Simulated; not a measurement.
# Zr8TeO15: the cost of one run

Method: DFT PBEsol, scalar-relativistic, plane waves, PAW.

4 further runs of the same task are left out: 1 that didn't finish, 3 set aside as unsound or not needed. Runs told in other sessions of the task aren't counted.

## 1. The starting structure

The cell holds 24 atoms (O15TeZr8): a = 6.728 Å, b = 7.311 Å, c = 7.311 Å, α = 90.92°, β = 116.26°, γ = 116.26°.

Structure file:

```
Zr Te O
1.0
     4.25119    0.00000    5.21496
    -5.12821    5.21126    0.00738
    -5.12821   -5.21126    0.00738
Zr Te O
8 1 15
Direct
  0.79061 0.01228 0.05552
  0.79061 0.51228 0.55552
  0.29061 0.55552 0.01228
  0.29061 0.05552 0.51228
  0.70939 0.94448 0.48772
  0.70939 0.44448 0.98772
  0.20939 0.48772 0.44448
  0.20939 0.98772 0.94448
  0.84125 0.96733 0.80390
  0.84125 0.46733 0.30390
  0.34125 0.80390 0.46733
  0.34125 0.30390 0.96733
  0.02034 0.36334 0.10562
  0.02034 0.86334 0.60562
  0.47966 0.89438 0.13666
  0.47966 0.39438 0.63666
  0.52034 0.60562 0.36334
  0.52034 0.10562 0.86334
  0.97966 0.13666 0.39438
  0.97966 0.63666 0.89438
  0.65875 0.69610 0.03267
  0.65875 0.19610 0.53267
  0.15875 0.53267 0.69610
  0.15875 0.03267 0.19610
```

The host was relaxed before at PBEsol: a = 5.128 Å, b = 5.211 Å, c = 5.295 Å, α = 90.00°, β = 99.62°, γ = 90.00° (conventional cell), 11.628 Å³/atom.

Places, in fractions of the supercell: Te in place of O at (0.841, 0.967, 0.804). The start keeps the symmetry of the ideal site.

Earlier runs gave the host's free energy in this supercell, -42046.178 eV, the gap of its unit cell over the zone, 3.59 eV, and ε0 = 20.55.

## 2. Charge 0, atoms relaxed

Contents of input.yaml:

```yaml
crystal:
  lattice:
    - [4.2511902076, 0.0, 5.2149596092]
    - [-5.128211332, 5.2112573427, 0.0073772858]
    - [-5.128211332, -5.2112573427, 0.0073772858]
  atoms:
    - { symbol: Zr, position: [0.7906128987, 0.0122793735, 0.0555228828] }
    - { symbol: Zr, position: [0.7906128987, 0.5122793735, 0.5555228828] }
    - { symbol: Zr, position: [0.2906128987, 0.5555228828, 0.0122793735] }
    - { symbol: Zr, position: [0.2906128987, 0.0555228828, 0.5122793735] }
    - { symbol: Zr, position: [0.7093871013, 0.9444771172, 0.4877206265] }
    - { symbol: Zr, position: [0.7093871013, 0.4444771172, 0.9877206265] }
    - { symbol: Zr, position: [0.2093871013, 0.4877206265, 0.4444771172] }
    - { symbol: Zr, position: [0.2093871013, 0.9877206265, 0.9444771172] }
    - { symbol: Te, position: [0.8412523192, 0.9673298513, 0.8038961587] }
    - { symbol: O, position: [0.8412523192, 0.4673298513, 0.3038961587] }
    - { symbol: O, position: [0.3412523192, 0.8038961587, 0.4673298513] }
    - { symbol: O, position: [0.3412523192, 0.3038961587, 0.9673298513] }
    - { symbol: O, position: [0.0203441721, 0.3633429381, 0.1056158405] }
    - { symbol: O, position: [0.0203441721, 0.8633429381, 0.6056158405] }
    - { symbol: O, position: [0.4796558279, 0.8943841595, 0.1366570619] }
    - { symbol: O, position: [0.4796558279, 0.3943841595, 0.6366570619] }
    - { symbol: O, position: [0.5203441721, 0.6056158405, 0.3633429381] }
    - { symbol: O, position: [0.5203441721, 0.1056158405, 0.8633429381] }
    - { symbol: O, position: [0.9796558279, 0.1366570619, 0.3943841595] }
    - { symbol: O, position: [0.9796558279, 0.6366570619, 0.8943841595] }
    - { symbol: O, position: [0.6587476808, 0.6961038413, 0.0326701487] }
    - { symbol: O, position: [0.6587476808, 0.1961038413, 0.5326701487] }
    - { symbol: O, position: [0.1587476808, 0.5326701487, 0.6961038413] }
    - { symbol: O, position: [0.1587476808, 0.0326701487, 0.1961038413] }
  host:
    lattice:
      - [5.128211332, 0.0, -0.0073772858]
      - [0.0, 5.2112573427, 0.0]
      - [-0.8770211244, 0.0, 5.222336895]
    atoms:
      - { symbol: Zr, position: [0.7228106425, 0.9567564907, 0.7906128987] }
      - { symbol: Zr, position: [0.7228106425, 0.5432435093, 0.2906128987] }
      - { symbol: Zr, position: [0.2771893575, 0.4567564907, 0.7093871013] }
      - { symbol: Zr, position: [0.2771893575, 0.0432435093, 0.2093871013] }
      - { symbol: O, position: [0.0700263092, 0.1634336926, 0.8412523192] }
      - { symbol: O, position: [0.0700263092, 0.3365663074, 0.3412523192] }
      - { symbol: O, position: [0.5513853935, 0.2577270975, 0.0203441721] }
      - { symbol: O, position: [0.4486146065, 0.7577270975, 0.4796558279] }
      - { symbol: O, position: [0.5513853935, 0.2422729025, 0.5203441721] }
      - { symbol: O, position: [0.4486146065, 0.7422729025, 0.9796558279] }
      - { symbol: O, position: [0.9299736908, 0.6634336926, 0.6587476808] }
      - { symbol: O, position: [0.9299736908, 0.8365663074, 0.1587476808] }
basis:
  ecutwfc: 420
  xc_grid: 2
kpoints:
  mp_grid: { grid: [2, 2, 2], shift: [0.5, 0.5, 0.5] }
hamiltonian:
  xc: pbesol
scf:
  occupations: { method: gaussian, width: 0.02 }
output:
  forces: true
  stress: false
  eigenvalues: true
  charged_corrections:
    defect_position: [0.84125232, 0.96732985, 0.80389616]
    epsilon: [[23.2215, 0.0, 1.1992], [0.0, 21.386, 0.0], [1.1992, 0.0, 17.0449]]
  write_density: true
  write_potential: true
  elf: true
  volumetric_format: npy
relax:
  adjacent_minimum: "off"
  f_tol: 0.03
  max_steps: 40
```

On the command line:

```sh
$ dft run input.yaml --threads 8 --pin off --max-ram 16384MiB --backend cpu --events-out ev --progress --plain --runs-dir out
```

What time and memory should one allow on 8 threads of Arm Neoverse V1, shared host?

About 49 s, with a peak of 1 GiB.
